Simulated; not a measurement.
Method: DFT PBE, scalar-relativistic, plane waves, PAW. All cells share a 420 eV cutoff and Γ-centred k meshes spaced at most about 0.3 Å⁻¹ (about 0.25 or finer for metals, 2π included). Collinear spin in cells that started with moments and kept them past the coarse steps, no spin elsewhere.

Temperature and zero-point effects are left out. All come from trial cells, and lower structures may exist.

Question: Which of these relaxed structures of SnMo is the lowest in energy?
A. Space group Pm-3m (No. 221), cubic, a = 3.326 Å. Sn is surrounded by 8 Mo at 2.88 Å and 6 Sn at 3.33 Å; around Mo lie 8 Sn at 2.88 Å and 6 Mo at 3.33 Å.
B. Space group P6_3/mmc (No. 194), hexagonal, a = 4.237 Å, c = 5.653 Å. Around Sn lie 6 Mo at 2.83 Å; around Mo lie 6 Sn at 2.83 Å and 2 Mo at 2.83 Å.
C. Space group Fm-3m (No. 225), cubic, a = 5.566 Å. Around Sn lie 6 Mo at 2.78 Å; around Mo lie 6 Sn at 2.78 Å.
D. Space group P6/mmm (No. 191), hexagonal, a = 2.944 Å, c = 5.623 Å. Sn is surrounded by 2 Mo at 2.81 Å and 6 Sn at 2.94 Å; Mo is surrounded by 2 Sn at 2.81 Å and 6 Mo at 2.94 Å.

Answer: A. It has the caesium chloride type, space group Pm-3m (No. 221); the next, B, with the nickel arsenide type, space group P6_3/mmc (No. 194), lies 215 meV/atom higher. Largest moments: A 0.3 μB, B 0.7 μB, C 1.5 μB, D 0.0 μB. Counting all near atoms (those within 1.25 times the shortest distance at each site; a plus sign parts nearer from farther groups), the lowest has Sn 8+6, Mo 8+6 and the next has Sn 6, Mo 8. Even the lowest lies +0.42 eV/atom against the elements.

Another magnetic order may lie lower. Cells relaxed within their symmetry can be saddle points. Some candidate types were left out of the draw beforehand, so a known form may be missing.

Timing: 4 of the runs behind this (PBE cell relaxation; inputs of 2 to 4 atoms) took 68 s to 4 min of wall time each, on one thread of Arm Neoverse V1. Launch command: `dft run input.yaml --threads 1 --pin off --max-ram 2560MiB --backend cpu --events-out ev --progress --plain --runs-dir out`. The hosts were shared, so the times are rough. The program was a development build.
